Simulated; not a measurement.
The calculation used an electronic-structure code, DFT PBE, scalar-relativistic, plane waves, PAW. All cells share a 420 eV cutoff and Γ-centred k meshes spaced about 0.3 Å⁻¹ or finer (0.25 for metals, 2π included). No spin polarisation.

All energies are static (0 K, no zero-point motion).

Two relaxed structures of Cs3Tl3N2:

A.

```cif
data_structure
_symmetry_space_group_name_H-M 'P-62m'
_symmetry_Int_Tables_number 189
_cell_length_a 7.5622
_cell_length_b 7.5622
_cell_length_c 5.6221
_cell_angle_alpha 90.000
_cell_angle_beta 90.000
_cell_angle_gamma 120.000
_cell_volume 278.44
loop_
_atom_site_label
_atom_site_type_symbol
_atom_site_symmetry_multiplicity
_atom_site_Wyckoff_symbol
_atom_site_fract_x
_atom_site_fract_y
_atom_site_fract_z
_atom_site_occupancy
Cs1 Cs 3 g 0.33083 0.00000 0.50000 1
Tl1 Tl 3 f 0.64620 0.00000 0.00000 1
N1 N 2 c 0.33333 0.66667 0.00000 1
```

B.

```cif
data_structure
_symmetry_space_group_name_H-M 'R-3m:H'
_symmetry_Int_Tables_number 166
_cell_length_a 8.0096
_cell_length_b 8.0096
_cell_length_c 19.2490
_cell_angle_alpha 90.000
_cell_angle_beta 90.000
_cell_angle_gamma 120.000
_cell_volume 1069.45
loop_
_atom_site_label
_atom_site_type_symbol
_atom_site_symmetry_multiplicity
_atom_site_Wyckoff_symbol
_atom_site_fract_x
_atom_site_fract_y
_atom_site_fract_z
_atom_site_occupancy
Cs1 Cs 9 e 0.16667 0.33333 0.33333 1
Tl1 Tl 9 d 0.16667 0.33333 0.83333 1
N1 N 6 c 0.33333 0.66667 0.13736 1
```

Task: Which would you expect to be lower, and how large is the difference?

Result: B is lower, by 267 meV/atom. A has space group P-62m (No. 189), 34.8 Å³/atom and no gap on its mesh; B has space group R-3m (No. 166), 44.6 Å³/atom and no gap. Counting Cs or Tl atoms around N (for each partner element, those within 1.25 times its shortest distance or 1.15 times the sum of covalent radii, where it is the nearest in units of that sum or under 1.3), A has N 9 and B has N 3. B holds N–N pairs as short as in free N₂ molecules (shortest 1.13 Å); in A the shortest N–N distance is 4.37 Å. The lower one is the more open, so pressure narrows the difference. Even the lower one lies +0.20 eV/atom against the reference forms of the elements (uncorrected), so neither is stable at this level. Both come from trial cells of a structure search.

Spin–orbit coupling, which can matter for Tl, is left out. B has imaginary phonons (to 43i cm⁻¹ on its k mesh, which matters in a metal), so it may be a saddle point. Other cells relaxed within their symmetry can be saddle points.

Wall time of the runs, where recorded: PBE cell relaxation (2 runs, 8 atoms), 3.4 to 3.5 min each on one thread; PBE phonon run, 9.6 min on 3 threads. They ran on Arm Neoverse V1. Launch command of the longest: `dft run input.yaml --threads 3 --pin off --max-ram 7680MiB --backend cpu --events-out ev --progress --plain --runs-dir out`. The times give a sense of scale, and aren't a controlled comparison. The hosts were shared, so the times are rough. The program was a development build.
